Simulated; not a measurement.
Level of theory: DFT PBE, scalar-relativistic, plane waves, PAW. Settings: cutoff 420 eV, Γ-centred meshes spaced at most about 0.3 Å⁻¹, and about 0.25 Å⁻¹ or finer for metals (2π included), Gaussian smearing. No spin polarisation in the final relaxations.

These are static total energies at zero pressure.

Two forms of CaSiN were relaxed alike.

A.

```
Ca Si N
1.0
     3.54172    0.00000    0.00000
     0.00000    3.54172    0.00000
     0.00000    0.00000    3.67822
Ca Si N
1 1 1
Direct
  0.00000 0.00000 0.00000
  0.50000 0.50000 0.50000
  0.50000 0.50000 0.00000
```

B.

```
Ca Si N
1.0
     3.48704    0.00000    0.00000
    -1.74352    3.01986    0.00000
     0.00000    0.00000    8.85699
Ca Si N
2 2 2
Direct
  0.00000 0.00000 0.50000
  0.00000 0.00000 0.00000
  0.33333 0.66667 0.25000
  0.66667 0.33333 0.75000
  0.66667 0.33333 0.25000
  0.33333 0.66667 0.75000
```

**Question.** Which form is favoured at zero pressure, and by what margin per atom?

**Answer.** A is lower, by 0.50 eV/atom. A has space group P4/mmm (No. 123), 15.4 Å³/atom and no gap on its mesh; B has space group P6_3/mmc (No. 194), 15.5 Å³/atom and no gap. The shortest distance is 1.84 Å (Si–N) in A and 2.01 Å (Si–N) in B. In A, Ca has 4 N at 2.50 Å and 8 Si at 3.11 Å; Si is surrounded by 2 N at 1.84 Å and 8 Ca at 3.11 Å; around N lie 2 Si at 1.84 Å and 4 Ca at 2.50 Å. In B, Ca is surrounded by 6 N at 2.99 Å and 6 Si at 2.99 Å; Si has 3 N at 2.01 Å and 6 Ca at 2.99 Å; around N lie 3 Si at 2.01 Å and 6 Ca at 2.99 Å. Both come from invented guesses. A third cell relaxed alike, in Amm2, lies 21 meV/atom below the lower of the two.

In P4/mmm an odd number of electrons in the primitive cell allows no gap without spin; a larger cell or a magnetic state could open one. Cells relaxed within their symmetry can be saddle points.

Run times: 3 of the runs behind this (PBE cell relaxation; inputs of 3 to 6 atoms) needed 19 s to 1.7 min of wall time each, on one thread of Intel Xeon Platinum 8488C (Sapphire Rapids). Launch command: `dft run input.yaml --threads 1 --pin off --max-ram 2560MiB --backend cpu --events-out ev --progress --plain --runs-dir out`. The hosts were shared, so the times are rough. The program was a development build.
